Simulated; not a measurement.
The calculation used DFT PBE, scalar-relativistic, plane waves, PAW. Settings: cutoff 420 eV, Γ-centred meshes spaced at most about 0.3 Å⁻¹, and about 0.25 Å⁻¹ or finer for metals (2π included), Gaussian smearing. No spin polarisation.

Temperature and zero-point effects are left out.

Question: Order these relaxed structures of Ti₂Te₂Mo by energy, lowest first, with the energy over the lowest of them.
A.

Space group I4/mmm (No. 139). a = 3.461 Å, b = 3.461 Å, c = 18.712 Å, α = 90.00°, β = 90.00°, γ = 90.00°
| atom | site | symmetry | x | y | z |
| --- | --- | --- | --- | --- | --- |
| Ti | 4e | 4mm | 0.0000 | 0.0000 | 0.4233 |
| Te | 4e | 4mm | 0.5000 | 0.5000 | 0.3461 |
| Mo | 2a | 4/mmm | 0.0000 | 0.0000 | 0.0000 |

B.

Space group P-3m1 (No. 164). a = 3.260 Å, b = 3.260 Å, c = 12.467 Å, α = 90.00°, β = 90.00°, γ = 120.00°
```json
{"atom": "Ti", "site": "2d", "symmetry": "3m.", "x": "0.3333", "y": "0.6667", "z": "0.1534"}
{"atom": "Te", "site": "2d", "symmetry": "3m.", "x": "0.6667", "y": "0.3333", "z": "0.3248"}
{"atom": "Mo", "site": "1a", "symmetry": "-3m.", "x": "0.0000", "y": "0.0000", "z": "0.0000"}
```

C.

Space group P4mm (No. 99). a = 4.129 Å, b = 4.129 Å, c = 6.594 Å, α = 90.00°, β = 90.00°, γ = 90.00°
```json
{"atom": "Ti", "site": "2c", "symmetry": "2mm.", "x": "0.5000", "y": "0.0000", "z": "0.8701"}
{"atom": "Te", "site": "1b", "symmetry": "4mm", "x": "0.5000", "y": "0.5000", "z": "0.5726"}
{"atom": "Te", "site": "1a", "symmetry": "4mm", "x": "0.0000", "y": "0.0000", "z": "0.1758"}
{"atom": "Mo", "site": "1b", "symmetry": "4mm", "x": "0.5000", "y": "0.5000", "z": "0.1286"}
```

Answer: A (0 meV/atom), C (275 meV/atom), B (341 meV/atom). Counting Te atoms around Mo and Ti (those within 1.25 times the shortest such distance or 1.15 times the sum of covalent radii, 1.27 where that leaves under three; a plus sign parts nearer from farther groups; the shortest distance is added where it exceeds 1.18 times the sum of covalent radii): A has Ti 4, Mo 2; C has Ti 4, Mo 5; B has Ti 3, Mo 6+6 from 4.5 Å. All come from invented guesses.

Spin–orbit coupling, which can matter for Te, is left out. Cells relaxed within their symmetry can be saddle points. Some candidate types were left out of the draw beforehand, so a known form may be missing.
